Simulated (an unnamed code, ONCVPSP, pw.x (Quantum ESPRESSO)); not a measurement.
Equation-of-state test of one ONCV potential (O)

oxygen, optimised norm-conserving Vanderbilt (ONCV), made with ONCVPSP 4.0.1.1 (patched build) (PBE, scalar-relativistic). Core [He], reference 2s1.75 2p4.25. Waves: 2s: rc 0.90 bohr, ncon 4, nbas 8, qcut 9.2 1/bohr, 2 projectors, debl 2.1 Ha; 2p: rc 1.55 bohr, ncon 4, nbas 8, qcut 9.4 1/bohr, 2 projectors, debl 1.9 Ha; d scattering state at 0.07 Ha: rc 1.65 bohr, ncon 5, nbas 9, qcut 4.9 1/bohr, 2 projectors, debl 1.6 Ha. Local part: polynomial inside 0.60 bohr (lpopt 5, dvloc0 0 Ha). Core correction: Teter function, fcfact 3, rcfact 1.65.

Atomic tests: cutoffs needed: 36 Ha and 74 Ha (the cutoffs (Ha) at which the residual kinetic energy of the hardest occupied pseudo-wave falls to 1 and 0.1 mHa per electron); ghost test: no bound ghost flagged; GHOST(+) flagged for d at 89.9 eV; largest excitation error: +256 meV (all-electron minus pseudo) for 2s2 2p2, out of 4 test configurations.

Crystal test: bcc O in pw.x 7.5, no spin, 18³ k-points, Fermi–Dirac smearing 0.01 Ry, cutoffs 170/680 Ry. The reference is all-electron LAPW (unnamed code) with the same functional, mesh and smearing; V0 and B0 come from Birch–Murnaghan fits to the pressures at five volumes. Errors are pseudo minus all-electron; Δ is the rms difference of the E(V) curves that follow from these fits, minima aligned, over ±6 % about the mean V0. Mesh and smearing are coarse, so the numbers serve the comparison and aren't converged zero-temperature values; the lattice is a test structure that the element need not adopt. Spin polarisation is left out.

```
V (Å³/atom)  P all-electron (GPa)  P pseudo (GPa)
      7.368                 10.01           10.10
      7.562                  5.27            5.35
      7.756                  1.16            1.24
      7.950                 -2.41           -2.34
      8.144                 -5.50           -5.44
```

All-electron: a0 = 2.500 Å (V0 = 7.82 Å³/atom), B0 = 147.5 GPa.

Pseudopotential: mean pressure error (GPa): +0.08; a0 (Å): 2.501; a0 error (%): +0.02; B0 error (%): -0.0; Δ (meV/atom): 0.1.

Task: At the middle volume, how do free energy and pressure move when the wave cutoff is lowered (ecutrho kept at four times it)?

Result:

| cutoff (Ry) | shift of F (meV/atom) | shift of P (GPa) |
| --- | --- | --- |
| 76 | +35.3 | -5.04 |
| 102 | +4.4 | -0.00 |
| 136 | +1.6 | -0.22 |

The run at the middle volume (195 k-points, 5 iterations) took about 75 s on one core of a shared host (Neoverse-N1, 64 threads, 124 GiB, load 59).
